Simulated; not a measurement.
What a trial cell of Mg2CdS3 relaxes into

These are results of DFT PBE, scalar-relativistic, plane waves, PAW, not measurements. Cutoff 420 eV, Gaussian smearing, Γ-centred meshes. Cell and atoms relax first on a coarse mesh, the cell is then made exact in the group found at 0.06 to 0.08 Å, and last on a converged mesh; the steps can't lower the symmetry of their start. No spin polarisation.

The guess for Mg2CdS3 was proposed by analogy with related compounds (P-3m1, No. 164). Its size is a guess.

```cif
data_structure
_symmetry_space_group_name_H-M 'P 1'
_symmetry_Int_Tables_number 1
_cell_length_a 3.8000
_cell_length_b 3.8000
_cell_length_c 9.3100
_cell_angle_alpha 90.000
_cell_angle_beta 90.000
_cell_angle_gamma 120.000
_cell_volume 116.43
loop_
_atom_site_label
_atom_site_type_symbol
_atom_site_fract_x
_atom_site_fract_y
_atom_site_fract_z
_atom_site_occupancy
Mg1 Mg 0.33333 0.66667 0.66667 1
Mg2 Mg 0.66667 0.33333 0.33333 1
Cd1 Cd 0.00000 0.00000 0.00000 1
S1 S 0.66667 0.33333 0.83333 1
S2 S 0.33333 0.66667 0.16667 1
S3 S 0.00000 0.00000 0.50000 1
```

The zero of energy is the elements' standard structures at the same level; no fitted shifts are applied.

Question: Where does the relaxation end?

Answer: The symmetry stays P-3m1 (No. 164). The volume per atom shrinks by 2.7 %, from 19.4 to 18.9 Å³. The shortest distance goes from 2.69 Å (Cd–S and Mg–S) to 2.63 Å (Mg–S). Conventional cell: a = 3.764 Å, c = 9.234 Å. Mg has 6 S at 2.63–2.64 Å; around Cd lie 6 S at 2.72 Å; around S on a site of symmetry 3m lie 3 Mg at 2.63 Å and 3 Cd at 2.72 Å; S on a site of symmetry -3m has 6 Mg at 2.64 Å.

```
CELL_PARAMETERS angstrom
3.76404 0.00000 0.00000
-1.88202 3.25976 0.00000
0.00000 0.00000 9.23388
ATOMIC_POSITIONS crystal
Mg 0.33333 0.66667 0.66202
Mg 0.66667 0.33333 0.33798
Cd 0.00000 0.00000 0.00000
S 0.66667 0.33333 0.82208
S 0.33333 0.66667 0.17792
S 0.00000 0.00000 0.50000
```

Question: Give its energy and gap.

Answer:

- Formation energy: −1.122 eV/atom
- Gap on the 12×12×4 mesh of the 6-atom cell: 1.69 eV

The last run used Gaussian smearing of 0.02 eV. Kohn–Sham gaps at this level usually fall short of measured ones. The reference form of S is held partly by dispersion forces, which this level lacks. A later test with randomly moved atoms came back to the same energy, though modes that don't fit the test's cell weren't probed. Another cell of the same search, in Cmc2_1, lies 57 meV/atom lower, so this cell isn't the stable form at this level.

Time and hardware: 3 of the runs behind this (PBE cell relaxation; inputs of 6 to 12 atoms) took 4.4 to 70 s of wall time each, on one thread of Intel Xeon 6975P-C (Granite Rapids). Launch command: `dft run input.yaml --threads 1 --pin off --max-ram 2560MiB --backend cpu --events-out ev --progress --plain --runs-dir out`. The hosts were shared with other jobs. The program was a development build.
